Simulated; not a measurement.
This log comes from an electronic-structure code, run on LaYN2 as one 4-atom ordering (P4/mmm) on the rocksalt lattice. Cell and atoms come from a relaxation with r2SCAN.

The cell:
```cif
data_structure
_symmetry_space_group_name_H-M 'P 1'
_symmetry_Int_Tables_number 1
_cell_length_a 3.6203
_cell_length_b 3.6203
_cell_length_c 5.1160
_cell_angle_alpha 90.000
_cell_angle_beta 90.000
_cell_angle_gamma 90.000
_cell_volume 67.05
loop_
_atom_site_label
_atom_site_type_symbol
_atom_site_fract_x
_atom_site_fract_y
_atom_site_fract_z
_atom_site_occupancy
Y1 Y 0.00000 0.00000 0.00000 1
N1 N 0.00000 0.00000 0.50000 1
La1 La 0.50000 0.50000 0.50000 1
N2 N 0.50000 0.50000 0.00000 1
```

The log, with set-up remarks and timings taken out:
```
scf.n_extra_bands = 5 over 16 filled bands (N_el = 32.0): the run solves 21 bands
Functional definition: PBE
Crystal: 4 atoms, lattice volume = 67.055 Å³
Basis set: ecut = 420 eV, 1297 PW (Γ)
Bands: 21, of which v1, the nominal top of the filled ones, is band 16 counted from 1 (15 counted from 0)
Symmetry: 16 space group operations
Space group: P4/mmm (ITA 123)
k-points: 60 of 384
preconditioner: auto → none  [σ=0.020 eV  ℏωp=24.0 eV]
SCF 1 converged in 6 iterations: F = -10872.391013 eV  dr2 = 7.33e-9
SCF converged after 6 iterations
Free energy (F): -10872.391013 eV
Internal energy: -10872.390514 eV  (E = F + TS)
E sigma→0 (E₀):  -10872.390763 eV
Entropy (-TS):   -0.000500 eV (-0.125 meV/atom)
Fermi energy:    11.870690 eV
--- Per-component energies (eV) ---
  E_band       = -51.185056
  E_kinetic    = 757.092077
  E_local      = -1041.452004
  E_nonlocal   = 236.590502
  E_hartree    = 326.672146
  E_xc         = -435.382581
  E_vxc        = -502.657058
  E_paw        = -8495.573329
  E_vpaw       = -154.102983
  E_ewald      = -2220.337509
  E_smearing   = -0.000500
--- Forces (eV/Å), atoms counted from 1 ---
  atom   1  Y       0.00000      0.00000      0.00000
  atom   2  N       0.00000      0.00000      0.00000
  atom   3  La      0.00000      0.00000      0.00000
  atom   4  N       0.00000      0.00000      0.00000
--- Stress (GPa, compression-positive) ---
        0.570543       0.000000       0.000000
        0.000000       0.570543       0.000000
        0.000000       0.000000       0.596556
  P = ⅓ Tr σ = 0.5792 GPa (5.792 kbar)
--- Band table (eV; the first three rows and the last of 60) ---
  k-point 0: bands = […, 10.8319, 11.2734, 11.2734, 11.5299, 11.5299, 11.6543, 11.7580, 14.5591, 14.5591, 14.5932, …]
  k-point 1: bands = […, 10.4165, 11.0025, 11.1961, 11.1961, 11.4803, 11.4803, 11.8771, 14.2081, 14.8589, 14.8589, …]
  k-point 2: bands = […, 9.6922, 9.9566, 11.0635, 11.0635, 11.3879, 11.3879, 12.2256, 13.4942, 15.4650, 15.4650, …]
  k-point 59: bands = […, 9.4905, 9.8593, 9.8593, 9.8847, 11.6691, 11.6691, 14.3997, 14.3997, 15.5562, 15.5562, …]
```

Question: Write the input file that gave this output, leaving the band path aside.

Answer:
```yaml
crystal:
  # lattice and atoms as above
kpoints:
  mp_grid: { grid: [8, 8, 6] }
hamiltonian:
  xc: pbe
scf:
  occupations: { method: fermi_dirac, width: 0.02 }
  n_extra_bands: 5
output:
  forces: true
  stress: true
  eigenvalues: true
```
A single point prints forces and stress when the output block asks for them. This is the file that was run; thresholds and some counts can't be read off the log exactly.

PBE gives no gap: the lowest nominally empty band dips 0.20 eV below the top of the last filled one (its bottom at Γ, the top at X–M (0.90 of the way from X)), so the cell is a metal or semimetal at this level.

Command: `dft run input.yaml --threads 2 --pin off --max-ram 2211MiB --backend cpu --events-out ev --progress --plain --runs-dir out`. It took 4.3 s on 2 threads of Arm Neoverse V1, on a shared host; peak host memory 0.39 GiB.

Note: simulated data, non-magnetic, for a generated structure that need not be the stable one.

Spin-orbit coupling is left out.

Where bands overlap, v1 and c1 are numbered by the electron count and aren't everywhere filled or empty.
